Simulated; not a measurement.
# Two self-consistent states of Mn3SnN

An SCF can end in more than one state. Here Mn3SnN, a cell strained and shaken away from equilibrium, is run from each state found earlier: which lies lowest, and what else changes?

Program: an electronic-structure code. Level of theory: DFT, HSE06, plane waves, PAW. These are calculated values, not measurements.

### 1 The system as given

Cell: a = 4.167 Å, b = 4.157 Å, c = 4.152 Å, α = 90.03°, β = 89.65°, γ = 90.33°. Nearest neighbours (Å): Sn1: 12 Mn at 2.81 to 3.06; Mn2: 2 N at 1.97 to 2.19; Mn3: 2 N at 1.93 to 2.23; Mn4: 2 N at 2.08; N5: 6 Mn at 1.93 to 2.23.

Its coordinates follow in the input file.

The states: A, Mn2 up, Mn3 up, Mn4 up (collinear spin); B, Mn2 up, Mn3 down, Mn4 up (collinear spin).

### 2 State A: the run

input.yaml reads:

```yaml
crystal:
  lattice:
    - [4.166519, -0.011902, 0.012633]
    - [-0.011902, 4.157163, -0.00119]
    - [0.012633, -0.00119, 4.151748]
  atoms:
    - { symbol: Sn, position: [0.993082, 0.990523, 0.010665] }
    - { symbol: Mn, position: [0.972796, 0.488229, 0.513772], spin: 3.67 }
    - { symbol: Mn, position: [0.506109, 0.026543, 0.482037], spin: 3.61 }
    - { symbol: Mn, position: [0.484951, 0.50026, 0.014421], spin: 3.79 }
    - { symbol: "N", position: [0.499071, 0.490434, 0.513911] }
kpoints:
  mp_grid: { grid: [4, 4, 4], shift: [0, 0, 0] }
magnetization:
  spin_polarized: true
scf:
  occupations: { method: cold, width: 0.1394 }
hamiltonian:
  pseudopotentials: { kind: paw }
  xc: hse06
basis:
  ecutwfc: 420
  fft_grid_basis: typed
output:
  forces: true
  stress: true
  eigenvalues: true
  bader: true
  populations: true
  elf: true
  write_potential: true
  volumetric_format: npy
  dos:
    e_range: [-12, 8]
    de: 0.05
    projected: { site_lists: { Mn: [Mn], "N": ["N"], Sn: [Sn] } }
```

The log of the run, cut to the lines that bear on the results:

```text
Warning: output.stress: scf.convergence.dr2_threshold = 1e-7 eV (the SCF's general default) is looser than the 5e-10 eV advised for a printed stress (1e-10 eV for each atom of the cell: 5). What an SCF threshold leaves in a stress goes as its square root, and in the free energy as the [...]
Warning: output.stress: scf.exx.energy_threshold = 1e-6 eV is looser than the 5e-8 eV advised for a stress under a hybrid functional (1e-8 eV for each atom of the cell: 5). Every SCF of the exchange loop can meet its threshold on dr2 while the loop round them stops early: no threshold on [...]
Warning: RAYON_NUM_THREADS=2 ignored (pool sized by the plan → 2); use --threads N
[...]
Pseudopotentials: kind: paw
Pseudopotential: Sn, paw, valence charge 14, recommended cutoff 420 eV (normal), Sn.paw
Pseudopotential: Mn, paw, valence charge 15, recommended cutoff 420 eV (normal), Mn.paw
Pseudopotential: N, paw, valence charge 5, recommended cutoff 420 eV (normal), N.paw
Functional definition: HSE06
[...]
Crystal: 5 atoms, lattice volume = 71.911 Å³
Basis set: ecut = 420 eV, 1363 PW (Γ), exchange–correlation on 60×60×60 points (8 copies of the dense FFT grid, shifted against one another)
Bands: 46, of which v1, the nominal top of the filled ones, is band 32 counted from 1 (31 counted from 0)
Symmetry: 1 space group operations
Space group: P1 (ITA 1), of the structure as read, at distance tolerance 4.2e-5 Å
Magnetic group: BNS 1.1 (UNI 1), of the structure as read, at distance tolerance 4.2e-5 Å
k-points: 36 of 64 (time reversal used)
[...]
Starting moments: Σ|m| = 11.07 μB on 3 of 5 sites
[...]
Spin contamination: 0.4744 ħ² per cell (⟨S²⟩ above its minimum at these occupations)
Per-site moments (μB) at R_I (Å): [(-0.09314433728072784, 1.161178524407958), (3.6702933729493346, 0.8142220498989522), (3.606654590730272, 0.7974921614116286), (3.794368977588937, 0.8560985011969837), (0.049947858436938025, 0.7974921614116286)]
Free energy (F): -18106.548888 eV
Frozen-core exchange: fock
[...]
E sigma→0 (E₀):  -18106.548043 eV
Entropy (-TS):   -0.002534 eV (-0.507 meV/atom)
Fermi energy:    15.409943 eV
Step filling:    the computed levels leave a gap of 0.0208 eV = 0.1 smearing widths at the electron count; against every level under it full and every level over it empty, smearing changes F+E_penalty+E_count by -1.922 meV and its σ→0 estimate by -1.077 meV
[...]
--- Forces (eV/Å), atoms counted from 1 ---
  atom   1  Sn     0.16303973     0.02886020    -0.25703070
  atom   2  Mn     1.50652071     0.40547318    -0.04157904
  atom   3  Mn    -0.50868338    -2.11277444     0.57430256
  atom   4  Mn    -0.04461424     0.16636731    -0.33811568
  atom   5  N     -1.11623893     1.51202898     0.06240223
[...]
--- Stress (GPa, compression-positive) ---
       14.044416       0.761361      -0.574782
        0.761361      15.068253       0.123536
       -0.574782       0.123536      13.182965
  P = ⅓ Tr σ = 14.0985 GPa (140.985 kbar)
--- Band table (eV; the first three rows and the last of 72) ---
[...]
--- Löwdin populations: 5 sites ---
  site symbol       q [e]    m [muB]
     0     Sn     15.2142    -0.2718
     1     Mn     14.0280     4.3281
     2     Mn     14.0356     4.3072
     3     Mn     14.0206     4.3513
     4      N      6.2679     0.1477
  spilling = 0.006775 (of n_electrons = 64.000000)
--- Bader charges: 5 sites ---
  site symbol  charge [e]  shift [e]    m [muB]
     0     Sn     -0.8871     0.0000    -0.1927
     1     Mn      0.8846     0.0011     4.2875
     2     Mn      0.8721     0.0013     4.2670
     3     Mn      0.8929     0.0009     4.3098
     4      N     -1.7624     0.0032     0.2081
  estimated error of the sums over rays = 6.1e-4 e
```

Wall time 5.4 min (2 threads of an Arm CPU, shared host); peak memory 2 GiB.

### 3 State A: levels and charges

Counts of states in windows (eV from the Fermi level; tetrahedra), total and projected:

```tsv
from	to	total	up	down	Mn s	Mn d	N p	Sn p
-8.0	-7.0	2.35	1.21	1.15	0.17	0.91	0.91	0.27
-7.0	-6.0	5.87	4.49	1.38	0.15	4.04	1.03	0.51
-6.0	-5.0	5.31	4.80	0.51	0.04	4.63	0.46	0.10
-5.0	-4.0	3.47	2.44	1.03	0.08	2.51	0.19	0.57
-4.0	-3.0	2.79	1.67	1.12	0.11	1.34	0.44	0.80
-3.0	-2.0	1.98	1.20	0.78	0.10	0.82	0.30	0.50
-2.0	-1.0	0.43	0.38	0.05	0.02	0.13	0.04	0.17
-1.0	0.0	1.38	0.91	0.47	0.10	0.60	0.18	0.31
0.0	1.0	3.19	1.15	2.04	0.20	1.76	0.28	0.62
1.0	2.0	3.13	0.58	2.55	0.15	2.18	0.10	0.42
2.0	3.0	3.39	0.22	3.17	0.15	2.85	0.04	0.08
3.0	4.0	3.96	0.76	3.20	0.38	2.69	0.12	0.19
4.0	5.0	3.76	0.95	2.80	0.65	2.10	0.23	0.23
```

By element, from the tables in the log (a charge is positive for electrons lost): Löwdin charges also hold the electrons that the projection spills.

```tsv
element	atoms	Bader charge (e)	Bader volume (Å³)	Löwdin charge (e)	Bader moment, size (μB)
Sn	1	-0.89	25.5	-1.21	0.19
Mn	3	+0.87 to +0.89	11.7	+0.96 to +0.98	4.27 to 4.31
N	1	-1.76	11.3	-1.27	0.21
```

Löwdin charges rest on a small set of atomic orbitals that misses 0.7 % of the electrons, so they need not add up to the cell's charge and can differ from Bader's even in sign.

The main site moments: Mn2 up, Mn3 up, Mn4 up.

### 4 Run from state B

Changes to input.yaml since step 2:

```diff
@@ -7,5 +7,5 @@
     - { symbol: Sn, position: [0.993082, 0.990523, 0.010665] }
-    - { symbol: Mn, position: [0.972796, 0.488229, 0.513772], spin: 3.67 }
-    - { symbol: Mn, position: [0.506109, 0.026543, 0.482037], spin: 3.61 }
-    - { symbol: Mn, position: [0.484951, 0.50026, 0.014421], spin: 3.79 }
+    - { symbol: Mn, position: [0.972796, 0.488229, 0.513772], spin: 3.59 }
+    - { symbol: Mn, position: [0.506109, 0.026543, 0.482037], spin: -3.51 }
+    - { symbol: Mn, position: [0.484951, 0.50026, 0.014421], spin: 3.71 }
     - { symbol: "N", position: [0.499071, 0.490434, 0.513911] }
```

The log of the run, cut to the lines that bear on the results:

```text
Warning: output.stress: scf.convergence.dr2_threshold = 1e-7 eV (the SCF's general default) is looser than the 5e-10 eV advised for a printed stress (1e-10 eV for each atom of the cell: 5). What an SCF threshold leaves in a stress goes as its square root, and in the free energy as the [...]
Warning: output.stress: scf.exx.energy_threshold = 1e-6 eV is looser than the 5e-8 eV advised for a stress under a hybrid functional (1e-8 eV for each atom of the cell: 5). Every SCF of the exchange loop can meet its threshold on dr2 while the loop round them stops early: no threshold on [...]
Warning: RAYON_NUM_THREADS=2 ignored (pool sized by the plan → 2); use --threads N
[...]
Pseudopotentials: kind: paw
Pseudopotential: Sn, paw, valence charge 14, recommended cutoff 420 eV (normal), Sn.paw
Pseudopotential: Mn, paw, valence charge 15, recommended cutoff 420 eV (normal), Mn.paw
Pseudopotential: N, paw, valence charge 5, recommended cutoff 420 eV (normal), N.paw
Functional definition: HSE06
[...]
Crystal: 5 atoms, lattice volume = 71.911 Å³
[...]
E sigma→0 (E₀):  -18107.301883 eV
Entropy (-TS):   0.001451 eV (0.290 meV/atom)
Fermi energy:    15.099857 eV
[...]
--- Forces (eV/Å), atoms counted from 1 ---
  atom   1  Sn     0.13278577     0.09041535    -0.28277179
  atom   2  Mn     1.17980704     0.30407796     0.05641868
  atom   3  Mn    -0.39090341    -1.71570547     0.52803833
  atom   4  Mn    -0.11040932     0.10949904    -0.24311260
  atom   5  N     -0.81126361     1.21165952    -0.05857287
[...]
--- Stress (GPa, compression-positive) ---
        7.718695       0.577297      -0.344417
        0.577297       7.932812       0.176222
       -0.344417       0.176222       6.502079
  P = ⅓ Tr σ = 7.3845 GPa (73.845 kbar)
--- Band table (eV; the first three rows and the last of 72) ---
[...]
--- Löwdin populations: 5 sites ---
  site symbol       q [e]    m [muB]
     0     Sn     15.2699    -0.2101
     1     Mn     14.0294     4.2377
     2     Mn     14.0695    -4.1965
     3     Mn     14.0204     4.2591
     4      N      6.1847    -0.0310
  spilling = 0.006659 (of n_electrons = 64.000000)
--- Bader charges: 5 sites ---
  site symbol  charge [e]  shift [e]    m [muB]
     0     Sn     -0.9313     0.0000    -0.1590
     1     Mn      0.8931     0.0011     4.1783
     2     Mn      0.8631     0.0015    -4.1631
     3     Mn      0.9000     0.0009     4.1994
     4      N     -1.7250     0.0034    -0.0029
  estimated error of the sums over rays = 6.8e-4 e
```

Run time: 5 min. Hardware: 2 threads of an Arm CPU, shared host; peak memory 2 GiB.

### 5 What state B looks like

States per cell by energy window, from dos.tsv and pdos.tsv (tetrahedra; eV from the Fermi level):

```tsv
from	to	total	up	down	Mn s	Mn d	N p	Sn p
-8.0	-7.0	3.58	1.81	1.78	0.19	1.54	1.48	0.23
-7.0	-6.0	3.01	1.96	1.05	0.09	1.98	0.57	0.31
-6.0	-5.0	7.05	4.84	2.21	0.10	6.01	0.37	0.47
-5.0	-4.0	3.84	1.49	2.35	0.12	2.70	0.46	0.42
-4.0	-3.0	2.90	1.83	1.07	0.10	1.60	0.58	0.45
-3.0	-2.0	1.45	0.67	0.77	0.05	0.61	0.12	0.53
-2.0	-1.0	1.57	0.73	0.84	0.06	0.67	0.14	0.56
-1.0	0.0	1.40	0.80	0.60	0.05	0.61	0.14	0.47
0.0	1.0	1.93	0.92	1.01	0.11	1.02	0.16	0.44
1.0	2.0	2.21	0.66	1.55	0.22	1.59	0.04	0.11
2.0	3.0	4.84	1.92	2.92	0.31	3.76	0.13	0.17
3.0	4.0	4.80	2.16	2.64	0.23	3.38	0.29	0.42
4.0	5.0	2.80	0.91	1.89	0.34	1.57	0.14	0.26
```

Gathered by element (positive charge: electrons given up): Löwdin charges also hold the electrons that the projection spills.

```tsv
element	atoms	Bader charge (e)	Bader volume (Å³)	Löwdin charge (e)	Bader moment, size (μB)
Sn	1	-0.93	25.6	-1.27	0.16
Mn	3	+0.86 to +0.90	11.7	+0.93 to +0.98	4.16 to 4.20
N	1	-1.72	11.2	-1.18	0.00
```

The Löwdin projection spills 0.7 % of the electrons and depends on the orbitals chosen; where it disagrees with Bader's partition, neither is an observable.

The main site moments: Mn2 up, Mn3 down, Mn4 up.

### 6 Results

```tsv
state	free energy (meV/atom)	largest site moment (μB)	size of the net moment (μB/cell)	gap (eV)	pressure (GPa)	largest force (eV/Å)	SCF cycles
A	150.5	3.79	12.88	metal	14.1	2.25	51
B	0.0	3.71	4.05	metal	7.4	1.84	46
```

**Reading.** State B lies lowest, 150.5 meV per atom under state A. The atoms are far from rest (forces to 2.2 eV/Å), so order and character hold for this geometry alone. At the same volume their pressures differ by 6.7 GPa. Every run converged, so convergence alone does not show that a state is the lowest.

Limits of this run: the k mesh is coarse for a cell without a gap; the exchange threshold is loose for a stress; the SCF threshold is loose for a stress.
